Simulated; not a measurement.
input.yaml

```yaml
crystal:
  lattice:
    - [-2.4713325339, 2.4724428815, 1.3695379976]
    - [2.4724428815, -2.4713325339, 1.3695379976]
    - [2.4740276393, 2.4740276393, -1.3675043939]
  atoms:
    - { symbol: Si, position: [0.9999998972, 1.028e-07, 0.0] }
    - { symbol: Si, position: [0.7500001028, 0.2499998972, 0.5] }
hamiltonian:
  xc: revpbe
  pseudopotentials:
    kind: paw
    paw:
      Si: "pseudopotentials/Si.paw"
basis:
  ecutwfc: 420
  fft_grid_basis: typed
kpoints:
  mp_grid: { grid: [15, 15, 10], shift: [0, 0, 0] }
magnetization:
  spin_polarized: false
scf:
  occupations: { method: fermi_dirac, width: 0.1 }
  lower_state_search: "off"
output:
  stress: true
```

Terminal output

```
Engine: dft, aarch64-unknown-linux-gnu
Pseudopotentials: kind: paw
Pseudopotential: Si, paw, valence charge 4, recommended cutoff 420 eV (normal) 
Functional definition: revPBE
  parameter kappa = 1.245
  parameter beta = 0.06672455060314922
  exchange = pbe_x(kappa = kappa, mu = beta*pi^2/3)
  correlation = pbe_c(beta = beta)
Crystal: 2 atoms, lattice volume = 33.509 Å³
Basis set: ecut = 420 eV, 677 PW (Γ)
Bands: 8, of which v1, the nominal top of the filled ones, is band 4 counted from 1 (3 counted from 0)
Symmetry: 4 space group operations
Space group: C2/c (ITA 15), of the structure as read, at distance tolerance 3.2e-5 Å
k-points: 608 of 2250
Non-local potential: Si, projectors of the file, l = 0: 2, l = 1: 2, l = 2: 2
PAW form: soft (Blöchl's): semilocal exchange-correlation on the pseudo side does not see the compensation charge
PAW frozen core: Si, regenerated for the run's functional, and the local potential with it (the file was generated under x = pbe(κ = 0.804, μ = 0.2195149727645171), c = pbe(β = 0.06672455060314922))
PAW one-centre angular grid: Si, 110 points (default); XC on 64 Gauss nodes
Initial density: superposition of atomic densities (neutral atoms: chi_scale 0, normalization atom), corrected by the library's trained network
Initial wavefunctions: pseudopotential atomic-orbital guess
Functional: x = revpbe(κ = 1.245, μ = 0.2195149727645171), c = pbe(β = 0.06672455060314922)
SCF iter   1: F=—  HF=-1275.396782 eV  |F-HF|=—  |Δ(HF+E_count)|=         —  Δρ=2.44e-3  dr2=1.71e-3  ethr=1.77e-3  ⟨swp⟩=5.2  Hψ=39147  notcnv=0
SCF iter   2: F=—  HF=-1275.396643 eV  |F-HF|=—  |Δ(HF+E_count)|=   1.39e-4  Δρ=1.49e-3  dr2=6.79e-4  ethr=2.14e-5  ⟨swp⟩=1.6  Hψ=10265  notcnv=0
SCF iter   3: F=—  HF=-1275.396541 eV  |F-HF|=—  |Δ(HF+E_count)|=   1.02e-4  Δρ=9.47e-5  dr2=1.98e-6  ethr=8.49e-6  ⟨swp⟩=2.0  Hψ=7314  notcnv=0
SCF iter   4: F=—  HF=-1275.396541 eV  |F-HF|=—  |Δ(HF+E_count)|=   2.62e-7  Δρ=2.04e-5  dr2=4.68e-8  ethr=2.47e-8  ⟨swp⟩=2.0  Hψ=7388  notcnv=0
iter 5 did not close the SCF: its close was put off for the readings that it lacked (scf_convergence_deferred on its scf_iter line)
SCF iter   5: F=-1275.396541 eV  HF=-1275.396541 eV  |F-HF|=4.45e-9  |Δ(HF+E_count)|=   7.10e-8  Δρ=4.15e-6  dr2=8.23e-9  ethr=5.85e-10  ⟨swp⟩=2.0  Hψ=7325  notcnv=0
SCF iter   6: F=-1275.396541 eV  HF=-1275.396541 eV  |F-HF|=2.82e-10  |Δ(HF+E_count)|=   2.28e-9  Δρ=1.57e-6  dr2=8.36e-10  ethr=1.03e-10  ⟨swp⟩=1.9  Hψ=15452  notcnv=0
SCF 1 converged in 6 iterations: F = -1275.396541 eV  dr2 = 8.36e-10
SCF converged after 6 iterations
Free energy (F): -1275.396541 eV
Harris-Foulkes:  -1275.396541 eV  (|F-HF|=2.82e-10)
Internal energy: -1275.373084 eV  (E = F + TS)
E sigma→0 (E₀):  -1275.384813 eV
Entropy (-TS):   -0.023457 eV (-11.728 meV/atom)
Fermi energy:    8.530242 eV
--- Per-component energies (eV) ---
  E_band       = 27.260247
  E_kinetic    = 78.184753
  E_local      = -9.673267  (includes V_loc(G=0)·N_el)
  E_nonlocal   = 49.458554
  E_hartree    = 2.859271
  E_xc         = -110.069707
  E_vxc        = -92.838898  (∫ρ·V_xc dr)
  E_paw        = -1028.756581  (= ΣΔE_a)
  E_vpaw       = -3.589482  (= ΣTr[D̂ρ^β])
  E_aug_tail   = 0.000013  (compensation charges beyond the density's cutoff)
  E_ewald      = -257.338190
  E_core_change = -0.037931  (= ΣΔE_core)
  E_smearing   = -0.023457  (= −TS)
  E_closure    = 0.000000  (closes the sum)
  Σ components = -1275.396541   (vs F -1275.396541, Δ=0.00e0)
--- Stress (GPa, compression-positive) ---
       -7.077245      -0.239165       0.024812
       -0.239165      -7.077245       0.024812
        0.024812       0.024812      -6.239618
  P = ⅓ Tr σ = -6.7980 GPa (-67.980 kbar)
```

The revPBE equation of state behind this (2 atoms in its input) took 4 s of wall time on 2 threads (processor not recorded). The program was a development build.
